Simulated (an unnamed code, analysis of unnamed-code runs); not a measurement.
# Reproducing a measured zero-phonon line: N3V centre in diamond, part 2 of 3

Subject: N3V centre in diamond. Wanted: its zero-phonon line, in one set-up (HSE06 on PBE structures, 32-site cell, PBE lattice, 420 eV, k: the zone centre alone). The model is a cell of 32 host atoms with 1 site emptied, N put on another atom's site, N put on another atom's site and N put on another atom's site. The excitation energy is a difference of total energies with one electron moved up within one spin channel. Exact exchange opens the gap, stiffens bonds and lessens the self-interaction error, at many times the cost.

unnamed code; HSE06 on PBE structures, 32-site cell, PBE lattice, 420 eV, k: the zone centre alone.

So far: Starting point; Relaxation, charge 0.

### 3. Ground state

Both spins' levels are needed to pick the two between which the electron moves, so the ground state is solved with empty bands.

This step: plane-wave PAW DFT, HSE06; single point of a defect supercell on the structure relaxed with PBE.

ground/input.yaml reads:

```yaml
crystal:
  lattice:
    - [-3.57158176, 3.57158176, 3.57158176]
    - [3.57158176, -3.57158176, 3.57158176]
    - [3.57158176, 3.57158176, -3.57158176]
  atoms:
    - { symbol: C, position: [0.000223948, -0.000221866, 0.500445191] }
    - { symbol: C, position: [0.004139992, 0.258807415, 0.258846955] }
    - { symbol: C, position: [0.000225497, 0.500404355, -0.000178971] }
    - { symbol: C, position: [-0.002517525, 0.75133162, 0.751371037] }
    - { symbol: C, position: [0.259251942, 0.003695644, 0.258847489] }
    - { symbol: C, position: [0.259253091, 0.258807983, 0.003735977] }
    - { symbol: C, position: [0.244244491, 0.499466167, 0.742015923] }
    - { symbol: C, position: [0.244249461, 0.741977148, 0.499509251] }
    - { symbol: C, position: [0.500849611, -0.000222217, -0.000180466] }
    - { symbol: C, position: [0.49991362, 0.24380614, 0.742015556] }
    - { symbol: C, position: [0.499915362, 0.741975785, 0.243843037] }
    - { symbol: C, position: [0.751773785, -0.00296109, 0.751369258] }
    - { symbol: C, position: [0.742420072, 0.243805319, 0.499506046] }
    - { symbol: C, position: [0.742420557, 0.499467985, 0.243841298] }
    - { symbol: C, position: [0.751775853, 0.751331513, -0.002924739] }
    - { symbol: C, position: [0.007682763, 0.007238459, 0.258385586] }
    - { symbol: C, position: [0.007683175, 0.258343207, 0.007277509] }
    - { symbol: C, position: [-0.004886577, 0.49889876, 0.750235201] }
    - { symbol: C, position: [-0.004886264, 0.750191845, 0.498935728] }
    - { symbol: C, position: [0.2587888, 0.007236406, 0.007275857] }
    - { symbol: C, position: [0.250667633, 0.250225227, 0.7431965] }
    - { symbol: "N", position: [0.231159185, 0.50195177, 0.50199298] }
    - { symbol: C, position: [0.250669022, 0.743156365, 0.250262692] }
    - { symbol: C, position: [0.499341228, -0.00532921, 0.750236089] }
    - { symbol: "N", position: [0.502393809, 0.230708327, 0.501988948] }
    - { symbol: "N", position: [0.502397524, 0.50195211, 0.230757186] }
    - { symbol: C, position: [0.499340787, 0.750190751, -0.005292945] }
    - { symbol: C, position: [0.750639539, -0.005328586, 0.498936653] }
    - { symbol: C, position: [0.743601829, 0.250225916, 0.250262079] }
    - { symbol: C, position: [0.750639604, 0.49889933, -0.005290343] }
    - { symbol: C, position: [0.778156467, 0.777714455, 0.777748923] }
basis:
  ecutwfc: 420
  xc_grid: 2
hamiltonian:
  xc: hse06
kpoints:
  mp_grid: { grid: [1, 1, 1] }
magnetization:
  spin_polarized: true
  initial_magnetization: 1
  spin_locking: { lock_magnetization: hard }
scf:
  occupations: { method: fermi_dirac, width: 0.01 }
  max_iter: 120
  n_extra_bands: 20
  lower_state_search: "off"
output:
  forces: true
  eigenvalues: true
checkpoint:
  read: "../relax.run"
  write: "../ground.run"
  compress: false
  write_wavefunctions: true
  write_every: 100000
```

Launch:

```sh
dft run input.yaml --threads 2 --pin off --max-ram 3768MiB --backend cpu --events-out ev --progress --plain --runs-dir out
```

Numbers of over 12 decimals in the logs are rounded to 6 here.

The log of the run:

```text
[...]
Warning: the atoms were moved onto the symmetric positions of the space group found under crystal.symmetry.tolerance 1.0e-5 (fractional; [...]
Warning: the band count 84 (scf.n_extra_bands) hosts the net moment |M| = 1.0000 μB (N_el = 127) but caps the reachable moment at 2·n_bands − N_el = 41.0000 μB, below the 95 bands that the automatic rule leaves for it — a moment growing past the seed, or the [...]
Warning: checkpoint.read: the run can stay near the saved state's solution: 26 site(s) moved relative to the saved geometry (max |Δs| = 5.221e-6 fractional); [...]
Warning: checkpoint.read: hamiltonian.xc differs: saved pbe, current hse06; the SCF iterates under this deck's functional from the saved state
[...]
Free energy (F): -8167.245671 eV
[...]
Internal energy: -8167.245671 eV  (E = F + TS)
E sigma→0 (E₀):  -8167.245671 eV
Fermi energy:    14.561495 (↑ 15.311016, ↓ 14.218584) eV
[...]
--- Forces (eV/Å), atoms counted from 1 ---
  atom   1  C      0.01339209     0.01339209     0.03490788
  atom   2  C      0.12290726     0.00909300     0.00909300
  [... 2 atoms left out ...]
  atom   5  C      0.00909300     0.12290726     0.00909300
  atom   6  C      0.00909300     0.00909300     0.12290726
  atom   7  C      0.00541898    -0.06049686     0.02930532
  atom   8  C      0.00541898     0.02930532    -0.06049686
  [... 2 atoms left out ...]
  atom  11  C     -0.06049686     0.02930532     0.00541898
  [... 10 atoms left out ...]
  atom  22  N      0.10532857    -0.14160291    -0.14160291
  [... 2 atoms left out ...]
  atom  25  N     -0.14160291     0.10532857    -0.14160291
  atom  26  N     -0.14160291    -0.14160291     0.10532857
  [... 4 atoms left out ...]
  atom  31  C      0.06135959     0.06135959     0.06135959
  max |Σ_I F_I| component: 3.04e-6 eV/Å
--- Band table (eV) ---
[...]
[key lines of the parts left out:]
Magnetization: 1.0000 μB (64.0000 up, 63.0000 down)
```

Elapsed: 12 s, on 2 threads of Intel Xeon Platinum 8559C (Emerald Rapids), shared host; peak memory 0.6 GiB; 22 s of CPU time.

Reading the cycles: dr2 is the Hartree energy of the density residual (eV), the measure of convergence; HF is the Harris–Foulkes estimate of the energy, which meets the free energy F at convergence.

Numbers from this step:

| Property | Result |
| --- | --- |
| free energy | -8167.2457 eV |
| total moment | 1 μB |
| integral of the absolute spin density | 1.233 μB |
| spin contamination | 0.005803 |

### 4. Ground state at the level of the structure

The ground state is solved at the level of the structure too, which shows how far its levels are spread.

This step: plane-wave PAW DFT, PBE; single point of a defect supercell.

ground_geo/input.yaml, as its differences from ground/input.yaml of step 3:

```diff
@@ -41,3 +41,3 @@
 hamiltonian:
-  xc: hse06
+  xc: pbe
 kpoints:
@@ -56,5 +56,6 @@
   eigenvalues: true
+  eigenstates: { localisation: true }
 checkpoint:
   read: "../relax.run"
-  write: "../ground.run"
+  write: "../ground_geo.run"
   compress: false
```

The log of the run:

```text
[...]
Crystal: 31 atoms, lattice volume = 182.239 Å³
Basis set: ecut = 420 eV, 3559 PW (Γ), exchange–correlation on 90×90×90 points (8 copies of the dense FFT grid, shifted against one another)
Bands: 84, of which v1, the nominal top of the filled ones, is band 64 counted from 1 (63 counted from 0)
Symmetry: 6 space group operations
[...]
k-points: 1
[...]
SCF iter   1: F=—  HF=-8165.525467 eV  |F-HF|=—  |Δ(HF+E_count)|=         —  Δρ=2.75e-6 (↑2.75e-6 ↓2.70e-6)  dr2=2.36e-8  dr2_m=2.60e-9  M=1.000 μB ∫|m|=1.167 μB  β_m=0.30  ethr=8.29e-8  ⟨swp⟩=5.0  Hψ=1304  notcnv=0
eigensolver tolerance schedule: the retry pair's looser diagonalisation over-reported the residual by 4451.99 of it (diagonalisation noise at 0.14 of the residual, at the tolerance the schedule requests for it); [...]
[...]
Free energy (F): -8165.525458 eV
[...]
Internal energy: -8165.525458 eV  (E = F + TS)
E sigma→0 (E₀):  -8165.525458 eV
Fermi energy:    14.660743 (↑ 15.467948, ↓ 14.272963) eV
[...]
--- Forces (eV/Å), atoms counted from 1 ---
  atom   1  C      0.00049516     0.00049516     0.00067617
  atom   2  C      0.00027690     0.00107953     0.00107953
  [... 2 atoms left out ...]
  atom   5  C      0.00107953     0.00027690     0.00107953
  atom   6  C      0.00107953     0.00107953     0.00027690
  atom   7  C      0.00057538     0.00025266    -0.00077707
  atom   8  C      0.00057538    -0.00077707     0.00025266
  [... 2 atoms left out ...]
  atom  11  C      0.00025266    -0.00077707     0.00057538
  [... 10 atoms left out ...]
  atom  22  N     -0.00134292    -0.00049008    -0.00049008
  [... 2 atoms left out ...]
  atom  25  N     -0.00049008    -0.00134292    -0.00049008
  atom  26  N     -0.00049008    -0.00049008    -0.00134292
  [... 4 atoms left out ...]
  atom  31  C      0.00146233     0.00146233     0.00146233
  max |Σ_I F_I| component: 8.76e-6 eV/Å
--- Band table (eV) ---
[...]
[key lines of the parts left out:]
SCF converged after 3 iterations
Magnetization: 1.0000 μB (64.0000 up, 63.0000 down)
```

Elapsed: 1.1 s, on 2 threads; peak memory 0.45 GiB.

This step gave:

```
free energy                           : -8165.5255 eV
total moment                          : 1 μB
integral of the absolute spin density : 1.167 μB
spin contamination                    : 0.003488
```

States next to the filling edge at the first k-point, on the run's own zero (eigenstates.tsv). The participation number counts the atoms that a state is spread over, of 31; bands count from 0.

```
spin  band  energy (eV)  occupation  participation  largest share on  share
down    57        9.910        1.00            8.9               N22   0.19
down    58       11.091        1.00           17.2               N25   0.16
down    59       11.091        1.00           17.2               N26   0.14
down    60       11.651        1.00           25.3               C31   0.08
down    61       13.238        1.00            9.8               N22   0.27
down    62       13.238        1.00            9.8               N26   0.24
down    63       15.301        0.00            4.0               C31   0.48
down    64       16.943        0.00           27.1               C10   0.06
down    65       16.943        0.00           27.1                C7   0.06
down    66       17.268        0.00           29.2                C2   0.04
down    67       17.613        0.00           28.7               C15   0.04
  up    58       11.052        1.00           17.0               N25   0.15
  up    59       11.052        1.00           17.0               N22   0.17
  up    60       11.393        1.00           20.9               C31   0.13
  up    61       13.181        1.00           10.0               N25   0.27
  up    62       13.181        1.00           10.0               N22   0.22
  up    63       14.020        1.00            5.2               C31   0.41
  up    64       16.923        0.00           27.1               C11   0.06
  up    65       16.923        0.00           27.1                C8   0.06
  up    66       17.216        0.00           28.9                C2   0.04
  up    67       17.593        0.00           28.8               C15   0.05
  up    68       17.593        0.00           28.8               C12   0.05
```

Under PBE at the zone centre alone, the highest filled state is spin up, spread over 5 of 31 atoms, and the lowest empty one, 1.28 eV above it, is spin down, spread over 4 of 31 atoms.

The largest moments in the atoms' spheres: C31 0.30, C17 0.04, C16 0.04, C20 0.04, N25 0.03, N22 0.03 μB.

### 5. Excited state at the ground state's structure

One electron is moved to the upper level and held there by its overlap; at the ground state's structure the energy difference is the vertical absorption.

This step: plane-wave PAW DFT, HSE06; single point of a defect supercell on the structure relaxed with PBE.

excited/input.yaml, as its differences from ground_geo/input.yaml of step 4:

```diff
@@ -41,3 +41,3 @@
 hamiltonian:
-  xc: pbe
+  xc: hse06
 kpoints:
@@ -49,4 +49,9 @@
 scf:
-  occupations: { method: fermi_dirac, width: 0.01 }
-  max_iter: 120
+  occupations:
+    method: fermi_dirac
+    width: 0.01
+    excite:
+      from: { channel: down, k: 0, band: v2, track: overlap }
+      to: { channel: down, k: 0, band: v1, track: overlap }
+  max_iter: 150
   n_extra_bands: 20
@@ -55,7 +60,5 @@
   forces: true
-  eigenvalues: true
-  eigenstates: { localisation: true }
 checkpoint:
-  read: "../relax.run"
-  write: "../ground_geo.run"
+  read: "../ground.run"
+  write: "../excited.run"
   compress: false
```

The log of the run:

```text
[...]
Warning: checkpoint.read: where the exact-exchange loop starts from the saved orbitals it accepts no state on its first cycle, because this run fills its levels by another recipe than the state's run did (scf.occupations, or the total moment that [...]
[...]
Crystal: 31 atoms, lattice volume = 182.239 Å³
Basis set: ecut = 420 eV, 3559 PW (Γ), exchange–correlation on 90×90×90 points (8 copies of the dense FFT grid, shifted against one another)
Bands: 84, of which v1, the nominal top of the filled ones, is band 64 counted from 1 (63 counted from 0)
Symmetry: 6 space group operations
[...]
k-points: 1
Excitation: hole v2 ↓ at k 0, (0, 0, 0); particle v1 ↓ at k 0, (0, 0, 0); 1.000000e0 electrons a cell; the bands as a deck names them, k counted from 0 among the points solved; in brackets its point in fractional reciprocal coordinates
[...]
--- Forces (eV/Å), atoms counted from 1 ---
  atom   1  C      0.25423797     0.25423797     0.63085809
  atom   2  C      0.18975229     0.14851355     0.14851355
  [... 2 atoms left out ...]
  atom   5  C      0.14851355     0.18975229     0.14851355
  atom   6  C      0.14851355     0.14851355     0.18975229
  atom   7  C     -0.14875024     0.50776554     0.44149622
  atom   8  C     -0.14875024     0.44149622     0.50776554
  [... 2 atoms left out ...]
  atom  11  C      0.50776554     0.44149622    -0.14875024
  [... 10 atoms left out ...]
  atom  22  N     -0.11489640    -0.87584598    -0.87584598
  [... 2 atoms left out ...]
  atom  25  N     -0.87584598    -0.11489640    -0.87584598
  atom  26  N     -0.87584598    -0.87584598    -0.11489640
  [... 4 atoms left out ...]
  atom  31  C     -0.83393492    -0.83393492    -0.83393492
  max |Σ_I F_I| component: 6.91e-5 eV/Å
--- Band table (eV) ---
[...]
guard bands above this table: 8 of the run's 84 bands. The solve was not asked for them (output.publish_guard_bands: true or output.eigenvalues: true publishes all)
[key lines of the parts left out:]
Converged-ψ floor refinement (derivative, response, wavefunction or occupation consumer): ⟨swp⟩=5.0  Hψ=577  notcnv=0
Magnetization: 1.0000 μB (64.0000 up, 63.0000 down)
Free energy (F): -8164.367012 eV
Fermi energy:    16.165238 (↑ 16.165281, ↓ 14.120432) eV  (of the remaining states, beside the excitation)
```

The job ended after 12 s (2 threads; peak memory 0.6 GiB; 24 s of CPU time).

Numbers from this step:

| Quantity | Value |
| --- | --- |
| free energy | -8164.3670 eV |
| total moment | 1 μB |
| integral of the absolute spin density | 1.110 μB |
| spin contamination | 0.002550 |

### 6. Relaxation in the excited state

The zero-phonon line joins two minima, so the atoms are relaxed with the electron held in the upper level.

This step: plane-wave PAW DFT, PBE; Delta-SCF with one electron moved between two levels, relaxation of all atoms.

excited_relax/input.yaml, as its differences from excited/input.yaml of step 5:

```diff
@@ -41,3 +41,3 @@
 hamiltonian:
-  xc: hse06
+  xc: pbe
 kpoints:
@@ -61,4 +61,4 @@
 checkpoint:
-  read: "../ground.run"
-  write: "../excited.run"
+  read: "../ground_geo.run"
+  write: "../excited_relax.run"
   compress: false
@@ -66 +66,5 @@
   write_every: 100000
+relax:
+  f_tol: 0.02
+  max_steps: 50
+  escape_saddle: false
```

The log of the run:

```text
[...]
Crystal: 31 atoms, lattice volume = 182.239 Å³
Basis set: ecut = 420 eV, 3559 PW (Γ), exchange–correlation on 90×90×90 points (8 copies of the dense FFT grid, shifted against one another)
Bands: 84, of which v1, the nominal top of the filled ones, is band 64 counted from 1 (63 counted from 0)
Symmetry: 6 space group operations
[...]
k-points: 1
[...]
SCF iter  11: F=-8163.296553 eV  HF=-8163.296553 eV  |F-HF|=1.21e-9  |Δ(HF+E_count)|=   1.19e-8  Δρ=9.76e-7 (↑8.44e-7 ↓9.76e-7)  dr2=4.53e-9  dr2_m=2.81e-10  M=1.000 μB ∫|m|=1.058 μB  ethr=7.74e-11  ⟨swp⟩=2.0  Hψ=533  notcnv=0
[...]
ΔSCF: at this SCF's close the hole keeps 99.3 % and the particle 99.6 % of the orbitals on which they began (under a hybrid, those that its exchange loop followed or took by index when one last left its place); the product of the two is 98.9 %.
[...]
--- Relaxed structure (6 steps of the walk, 6 accepted, 0 SCFs on fresh bases) ---
  F+E_penalty+E_count = -8163.48608501 eV   max|allowed force component| = 8.569e-3 eV/Å
  atoms:
    - { symbol: C, position: [0.002237, 0.001792, 0.501917] }
    - { symbol: C, position: [0.004095, 0.259103, 0.259142] }
    - { symbol: C, position: [0.002237, 0.501878, 0.001832] }
    - { symbol: C, position: [-0.003956, 0.754279, 0.754319] }
    - { symbol: C, position: [0.259547, 0.003650, 0.259142] }
    - { symbol: C, position: [0.259547, 0.259103, 0.003690] }
    - { symbol: C, position: [0.246296, 0.500475, 0.742759] }
    - { symbol: C, position: [0.246296, 0.742719, 0.500515] }
[...]
- { symbol: N, position: [0.224757, 0.499596, 0.499636] }
[...]
- { symbol: N, position: [0.500041, 0.224313, 0.499636] }
    - { symbol: N, position: [0.500041, 0.499596, 0.224352] }
[...]
- { symbol: C, position: [0.750893, -0.006272, 0.500415] }
    - { symbol: C, position: [0.744055, 0.250172, 0.250212] }
    - { symbol: C, position: [0.750893, 0.500376, -0.006232] }
    - { symbol: C, position: [0.766431, 0.765987, 0.766026] }
[key lines of the parts left out:]
SCF converged after 3 iterations
Magnetization: 1.0000 μB (64.0000 up, 63.0000 down)
Free energy (F): -8163.486085 eV
```

The job ended after 6.6 s (2 threads; peak memory 0.46 GiB).

The steps of the relaxation:

```csv
step,energy less that of the first step (eV),largest force component (eV/Å)
1,0.0000,1.1968
2,-0.1652,0.3328
3,-0.1867,0.1108
4,-0.1869,0.1044
5,-0.1895,0.0086
6,-0.1895,0.0086
```

Forces are held to the 6 operations that the run works with; a distortion that breaks them can't arise in this run.

The atoms that moved most (Å):

```
atom      dx      dy      dz  length
 C31  -0.042  -0.042  -0.042   0.073
 N26  -0.023  -0.023   0.006   0.033
 N22   0.006  -0.023  -0.023   0.033
 N25  -0.023   0.006  -0.023   0.033
 C12  -0.005   0.026  -0.005   0.027
  C4   0.026  -0.005  -0.005   0.027
 C15  -0.005  -0.005   0.026   0.027
 C28   0.001   0.010  -0.008   0.012
```

The atoms nearest to the centre after the run:

```csv
atom,distance (Å)
C31,1.646
N22,1.701
N26,1.704
N25,1.705
C12,2.504
C15,2.504
C2,2.505
C4,2.506
C6,2.507
C5,2.508
C8,2.508
C7,2.508
C11,2.510
C10,2.510
C14,2.512
C13,2.512
```

Numbers from this step:

| Item | Value |
| --- | --- |
| free energy | -8163.4861 eV |
| total moment | 1 μB |
| integral of the absolute spin density | 1.062 μB |
| spin contamination | 9.20e-4 |

The relaxation ends 6.1 meV an atom lower, with a largest force component of 0.0086 eV/Å.

(Continued in part 3 of 3.)

[Logs are printed without paths, hosts, clocks, repeated set-up lines and the standing remarks that a program may print on its own settings, such as how far it seeks lower states.]

[Hosts, paths, dates, database ids (printed as entryN), source tags and the programs' standing remarks are cut or masked in the printed files.]

[For some hosts the program warned that the k-mesh of the response run may be too coarse for force constants and the static dielectric constant; such warnings are not shown here.]
